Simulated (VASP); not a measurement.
# CCl₂: screened Coulomb integrals of an active space by constrained RPA: how much room the molecule needs

CCl₂, molecule in box, 3 atoms in the cell. PBE, constrained RPA for the effective Coulomb interaction; PAW potentials Cl_GW, C_GW (PBE set).

| Room added around the molecule (Å) | Empty bands asked for | Screened Coulomb integral, mean over all pairs of target states (eV) | Bare Coulomb integral, mean over all pairs (eV) | Screened exchange between different states, mean (eV) | Bare exchange between different states, mean (eV) | Time (s) |
|---|---|---|---|---|---|---|
| 5 | 86 | 7.36 | 11.07 | 0.56 | 0.80 | 6.0 |
| 7 | 191 | 7.74 | 10.89 | 0.58 | 0.83 | 14 |
| 9 | 358 | 7.84 | 10.80 | 0.58 | 0.83 | 43 |
| 11 | 602 | 7.85 | 10.75 | 0.58 | 0.83 | 160 |

## Input of the first row

INCAR.step1:
```
SYSTEM = CCl2
ENCUT    = 420            ! plane-wave cutoff, eV
PREC     = Accurate       ! precision mode
ISMEAR   = -1             ! smearing method
SIGMA    = 0.02           ! smearing width, eV
LASPH    = .TRUE.         ! aspherical terms in the spheres
EDIFF    = 1E-7           ! SCF threshold, eV
GGA      = PE             ! functional
ALGO     = Normal         ! electronic algorithm
NELM     = 150            ! most SCF steps
LWAVE    = .TRUE.         ! write WAVECAR
LCHARG   = .FALSE.        ! write CHGCAR
```

INCAR.step2, as INCAR.step1 but for:
```
- NELM = 150
+ NELM = 40
+ NELMIN = 12
+ NBANDS = 95
+ LOPTICS = .TRUE.
```

INCAR.step3:
```
SYSTEM = CCl2
ENCUT    = 420            ! plane-wave cutoff, eV
PREC     = Accurate       ! precision mode
ISMEAR   = -1             ! smearing method
SIGMA    = 0.02           ! smearing width, eV
LASPH    = .TRUE.         ! aspherical terms in the spheres
GGA      = PE             ! functional
ALGO     = CRPA           ! electronic algorithm
NBANDS   = 96             ! bands
ENCUTGW  = 80             ! cutoff of the response function
PRECFOCK = Fast         
LOCALIZED_BASIS= BLOCH        
LWAVE    = .FALSE.        ! write WAVECAR
LCHARG   = .FALSE.        ! write CHGCAR
NCRPA_BANDS= 9 10         
NTARGET_STATES= 9 10          
```

KPOINTS:
```
k-points
0
Gamma
  1 1 1
```

POSCAR:
```
CCl2
1.0
    7.2400000000      0.0000000000      0.0000000000
    0.0000000000      6.5000000000      0.0000000000
    0.0000000000      0.0000000000      6.1000000000
Cl C
2 1
Direct
    0.6548204400      0.4240000000      0.5900655700
    0.3451795600      0.6153538500      0.4099344300
    0.4520165700      0.3846461500      0.4533278700
```

Commands (each step's output is kept before the next begins):
```
cat potpaw_PBE.64/Cl_GW/POTCAR potpaw_PBE.64/C_GW/POTCAR > POTCAR
cp INCAR.step1 INCAR
mpirun -np 8 vasp_std > vasp.out
cp INCAR.step2 INCAR
mpirun -np 8 vasp_std > vasp.out
cp INCAR.step3 INCAR
mpirun -np 8 vasp_std > vasp.out
```

VASP 6.6.1 took 6.0 s on 8 cores (Intel Xeon 6975P-C (Granite Rapids)), a shared host.
